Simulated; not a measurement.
# Cell size: Ga started on a Ge site in diamond Ge, PBEsol

Calculated with an electronic-structure code (density functional theory, PAW, plane waves); no spin–orbit coupling unless a column names it. The same defect in supercells of different size, relaxed with PBEsol. Formation energies against the elements, Fermi level at the valence top; assumed dielectric constant 16.0. The cell of about 128 atoms has the shape of the primitive cell, so its k point is another point of the crystal's zone.

| charge | atoms | k point | without corrections (eV) | monopole (eV) | alignment (eV) | corrected (eV) | moment (μB) | wall time, shared host (relaxation) |
| --- | --- | --- | --- | --- | --- | --- | --- | --- |
| −1 | 64 | (¼, ¼, ¼) | -0.07 | 0.11 | 0.00 | 0.04 | 0 (no spin) | 4.8 s on NVIDIA GB200 |
| −1 | 128 | (¼, ¼, ¼) | -0.04 | 0.09 | 0.01 | 0.06 | 0.0 | 14 s on NVIDIA GB200 |

Question: How far do the cells differ, before and after the corrections?

Answer: q = −1: 0.03 eV before, 0.02 eV after.

The formation energy of negatively charged Ga changes little between the two cells, and the corrected values, 0.04 and 0.06 eV, both describe a dopant that costs very little energy to incorporate. The chemistry explains this: Ga has one valence electron fewer than Ge, so the added electron completes its four tetrahedral bonds and makes the site isoelectronic with the host. The similar covalent radii of Ga and Ge also keep the strain small.

Without corrections the smaller cell lies lower, as expected when a charge interacts with its periodic images and the neutralising background. Strong dielectric screening in Ge keeps this error small, but it is still larger than the formation energy itself and decides its sign. The corrections barely narrow the gap between the cells, which suggests that the remainder is not purely a monopole effect; elastic relaxation or Brillouin-zone sampling may contribute. With only one charge state computed, the results support easy incorporation of ionised Ga but do not locate its acceptor level.
